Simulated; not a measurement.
KRbF2, ordered on the rocksalt lattice (R-3m) with 4 atoms a cell, relaxed with r2SCAN: the symmetry is R-3m (No. 166, trigonal); a = 3.866 Å, c = 19.036 Å in the conventional setting, 20.53 Å³ an atom. Around K lie 6 F at 2.69 Å; around Rb lie 6 F at 2.79 Å; around F lie 3 K at 2.69 Å and 3 Rb at 2.79 Å. The primitive cell holds 4 atoms in 82.12 Å³. No spin polarisation and no zero-point or thermal motion; the cell was built from a prototype and may be hypothetical.

Computed values: HSE06 (6×6×6) gives a least gap of 7.96 eV, with the direct gap within 0.05 eV of it. r2SCAN's ε∞ is 2.00.

(1) What is the density?

(2) At what wavelength does absorption set in by HSE06, excitons left aside?

(3) What refractive index and reflectivity at normal incidence follow, below the gap and above the phonons?

## Answers

(1) The cell holds 1 K, 1 Rb, 2 F: M = 1×39.098 + 1×85.468 + 2×18.998 = 162.56 u in V = 82.12 Å³. ρ = 1.66054 × M/V = 1.66054 × 162.56/82.12 = 3.287 g/cm³, for the static r2SCAN lattice.

(2) λ = 1239.84 eV nm/E: 156 nm for the least gap. That lies in the ultraviolet, so by this gap the crystal is transparent to visible light.

(3) n = √2.00 = 1.414; R = ((n − 1)/(n + 1))² = (0.414/2.414)² = 2.9 % a face.

Time and hardware: 5 timed runs behind this (inputs of 4 atoms) needed 4.8 s to 3 min of wall time each (median 41 s), on 2 threads of Arm Neoverse V1. For example: r2SCAN relaxation, 41 s; HSE06 single point, 3 min. The times give a sense of scale, and aren't a controlled comparison. The hosts were shared, and the program was a development build.
